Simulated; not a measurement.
**7 guesses for InGaO and where they end**

The calculation used DFT PBE, scalar-relativistic, plane waves, PAW. All cells share a 420 eV cutoff and Γ-centred k meshes spaced at most about 0.3 Å⁻¹ (about 0.25 or finer for metals, 2π included). No spin polarisation in the final relaxations.

Each guess was relaxed in cell and atoms at zero pressure, within the symmetry of its start. These are static total energies at zero pressure. Coordination counts O atoms around Ga and In (those within 1.25 times the shortest such distance or 1.15 times the sum of covalent radii, 1.27 where that leaves under three; the shortest distance is added where it exceeds 1.18 times the sum of covalent radii).

```tsv
guess	made from	start group	V start (Å³/atom)	end group	V end (Å³/atom)	coordination at the end	gap on mesh (eV)	E over the lowest end (meV/atom)
1	SrSiNi type	P-6m2	20.8	P-6m2	19.8	In 6 from 3.5 Å, Ga 3	0	10
2	random cell	P4/mmm	18.2	P4/mmm	23.4	In 2, Ga 8 from 3.6 Å	0	465
3	random cell	P4/mmm	18.5	P4/mmm	21.5	In 8 from 3.5 Å, Ga 2	0	222
4	DyCuSi type	P6_3/mmc	18.2	P6_3/mmc	19.7	In 6 from 3.6 Å, Ga 3	0	0
5	TbCoC type	Pmmm	16.4	?	?	?	?	?
6	PrSbPd type	P6_3/mmc	17.7	P6_3/mmc	21.2	In 3, Ga 6 from 3.4 Å	0	209
7	SrAlGe type	P-6m2	20.7	P-6m2	20.5	In 3, Ga 6 from 3.3 Å	0	183
```

Guess 5 as it starts:

```cif
data_structure
_symmetry_space_group_name_H-M 'P 1'
_symmetry_Int_Tables_number 1
_cell_length_a 3.6409
_cell_length_b 3.6659
_cell_length_c 3.6940
_cell_angle_alpha 90.000
_cell_angle_beta 90.000
_cell_angle_gamma 90.000
_cell_volume 49.30
loop_
_atom_site_label
_atom_site_type_symbol
_atom_site_fract_x
_atom_site_fract_y
_atom_site_fract_z
_atom_site_occupancy
In1 In 0.00000 0.00000 0.00000 1
Ga1 Ga 0.50000 0.50000 0.50000 1
O1 O 0.50000 0.50000 0.00000 1
```

Question: Predict the end of this guess and its energy over the lowest end.

Answer: It ends in space group Pmmm (No. 47), with a = 3.508 Å, b = 3.868 Å, c = 4.656 Å, 21.1 Å³/atom and no gap. It lies 168 meV/atom over the lowest end, above guess 1 and below guess 7. Counting O atoms around Ga and In, this end has In 4 from 2.9 Å, Ga 2 and the lowest (guess 4) has In 6 from 3.6 Å, Ga 3.

```cif
data_structure
_symmetry_space_group_name_H-M 'Pmmm'
_symmetry_Int_Tables_number 47
_cell_length_a 3.5079
_cell_length_b 3.8682
_cell_length_c 4.6564
_cell_angle_alpha 90.000
_cell_angle_beta 90.000
_cell_angle_gamma 90.000
_cell_volume 63.18
loop_
_atom_site_label
_atom_site_type_symbol
_atom_site_symmetry_multiplicity
_atom_site_Wyckoff_symbol
_atom_site_fract_x
_atom_site_fract_y
_atom_site_fract_z
_atom_site_occupancy
In1 In 1 a 0.00000 0.00000 0.00000 1
Ga1 Ga 1 h 0.50000 0.50000 0.50000 1
O1 O 1 d 0.50000 0.00000 0.50000 1
```

The zero of energy is the elements' standard structures at the same level (O₂ as a molecule); no fitted shifts are applied.

Question: Is the lowest end bound against the elements?

Answer: Yes: its formation energy is −0.57 eV/atom. A negative formation energy is needed for stability but isn't enough: competing phases decide.

For metals, differences of a few meV/atom aren't resolved. No dispersion correction is applied, so the spacing and binding between layers, chains or molecules are poorly described (P6_3/mmc at 19.7 Å³/atom, P-6m2 at 19.8 Å³/atom, P6_3/mmc at 21.2 Å³/atom), and this can change margins and order among such cells. Cells relaxed within their symmetry can be saddle points. A lower structure may well exist outside this small set. Some candidate types were left out of the draw beforehand, so a known form may be missing.

Timing: 7 of the runs behind this (PBE cell relaxation; inputs of 3 to 6 atoms) needed 30 s to 9 min of wall time each (median 84 s), on one thread of Intel Xeon at 2.7 GHz. Launch command: `dft run input.yaml --threads 1 --pin off --max-ram 2560MiB --backend cpu --events-out ev --progress --plain --runs-dir out`. The hosts were shared, and the program was a development build.
